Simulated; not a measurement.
Structures of ScBe$_{3}$: which is lowest?

Plane-wave DFT with scalar-relativistic PAW potentials, cutoff 500 eV, Γ-centred meshes chosen by cell and gap, Gaussian smearing with energies taken to zero width. Every cell was relaxed (cell and atoms) in a run of its own, within the symmetry of its start. Functional: r2SCAN.

Relaxed structures (starts from databases or built by putting these elements on another compound's sites):
A. Fm-3m, 4 atoms in the computed cell, a = 5.701 Å; sites (symmetry × multiplicity) Sc m-3m × 4, Be -43m × 8 + m-3m × 4; start: built
B. Pm-3n, 8 atoms in the computed cell, a = 4.691 Å; sites (symmetry × multiplicity) Sc m-3. × 2, Be -4m.2 × 6; start: built

**Question.** Rank them by energy. Could pressure change the order?

**Answer.**
| structure | group | E − E(lowest) (meV/atom) | V (Å³/atom) | gap on mesh (eV) |
| --- | --- | --- | --- | --- |
| A | Fm-3m | 0.0 | 11.58 | 0.00 |
| B | Pm-3n | 546 | 12.90 | 0.00 |

A is lowest, 546 meV/atom under B. The lowest is also the densest of these, so pressure wouldn't bring one of the others in at first order. Other structures may lie lower than all of these, and vibrations aren't counted.

Of two timed runs behind this (r2SCAN cell relaxation; inputs of 4 to 8 atoms), the shorter took 24 s of wall time and the longer 54 s, on one thread of Arm Neoverse V1 or Arm Neoverse V2. The hosts were shared with other jobs. The program was a development build.
